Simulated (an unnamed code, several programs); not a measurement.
An ordered 4-atom cell of Cd₂TeSe on the zincblende lattice (R3m), relaxed with PBE in the unnamed code (plane waves, PAW): space group R3m (No. 160), trigonal; conventional cell a = 4.534 Å, c = 22.197 Å, 32.94 Å³ an atom. Se is surrounded by 4 Cd at 2.68–2.74 Å; Te is surrounded by 4 Cd at 2.82–2.86 Å; Cd is surrounded by 3 Se at 2.74 Å and 1 Te at 2.86 Å; Cd is surrounded by 1 Se at 2.68 Å and 3 Te at 2.82 Å. The cell was then scaled with its shape and fractional coordinates held, which makes it stiffer than a relaxed compression. The calculation is spin-unpolarised, and the structure need not be a phase that has been made.

```tsv
V (Å³/atom)	E (meV/atom)
30.961	16.22
31.949	3.78
32.937	0.00
34.913	13.23
```

**Question.** Pass a cubic E = c₀ + c₁u + c₂u² + c₃u³, with u = V − 32.690 Å³, through these points.

**Answer.** c₀ = 0.20, c₁ = -1.785, c₂ = 3.937, c₃ = -0.2242 (meV and Å³).

**Question.** Where is the minimum, and what bulk modulus follows?

**Answer.** dE/du = 0 at u = +0.231, so V₀ = 32.92 Å³. B = V₀ d²E/dV² = 32.92 × (2c₂ + 6c₃u) = 32.92 × 7.564 = 249 meV/Å³, and 1 meV/Å³ is 0.16022 GPa: 40 GPa. A third-order Birch-Murnaghan fit to all five points gives 32.93 Å³ and 39 GPa.

**Question.** Predict the energy and the pressure at the withheld volume, 33.925 Å³.

**Answer.** With u = +1.235: E ≈ 3.58 meV and P = −dE/dV ≈ -1.11 GPa. The run gives 3.54 meV and, from its stress, -1.10 GPa.

Cost: 5 of the runs behind this (PBE single point; inputs of 4 atoms) took 9.2 to 10 s of wall time each (median 9.5 s), on 2 threads of Arm Neoverse V1. Launch command: `dft run input.yaml --threads 2 --pin off --max-ram 2764MiB --backend cpu --events-out ev --progress --plain --runs-dir out`. The hosts were shared with other jobs. The unnamed code was a development build.
